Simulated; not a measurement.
**Stability checks on a candidate for TiRh3**

The cell was reached from a generator's guess, though it ends in a space group that the Crystallography Open Database lists for this formula.

Theory: DFT PBE, scalar-relativistic, plane waves, PAW. Cutoff 420 eV, Γ-centred 12×12×12 mesh (4-atom cell), Gaussian smearing of 0.10 eV, no spin polarisation.

```yaml
crystal:
  lattice:
    - [3.84820, 0.00000, 0.00000]
    - [0.00000, 3.84820, 0.00000]
    - [0.00000, 0.00000, 3.84820]
  atoms:
    - { symbol: Ti, position: [0.00000, 0.00000, 0.00000] }
    - { symbol: Rh, position: [0.50000, 0.50000, 0.00000] }
    - { symbol: Rh, position: [0.00000, 0.50000, 0.50000] }
    - { symbol: Rh, position: [0.50000, 0.00000, 0.50000] }
```

Formation energies are uncorrected and refer to the elements' standard structures at the same level.

Task: These tests were run: energy against the elements; phonons at Γ; elastic tensor. What do they show?

Result:

```json
{"test": "energy against the elements", "result": "−0.63 eV/atom"}
{"test": "phonons at Γ", "result": "lowest optical mode 159 cm⁻¹"}
{"test": "elastic tensor", "result": "least eigenvalue 162 GPa"}
```

It fails none of these tests. Whether a mixture of other phases lies lower isn't tested here. Phonons away from Γ weren't computed.

The run for the phonons used a 12×12×12 k mesh and Fermi–Dirac smearing of 0.15 eV. The run for the elastic tensor used a 12×12×12 k mesh and Fermi–Dirac smearing of 0.15 eV.

Wall times, where recorded: PBE single point (2 runs, 4 atoms), 4.2 to 13 s each; PBE cell relaxation (2 runs, 4 atoms), 37 to 46 s each; PBE elastic-constant run (4 atoms), 4.1 min; PBE phonon run, 14 min. They ran on one thread of Intel Xeon at 2.5 GHz (Skylake/Cascade Lake). This isn't a like-for-like benchmark. The hosts were shared, so the times are rough. The program was a development build.
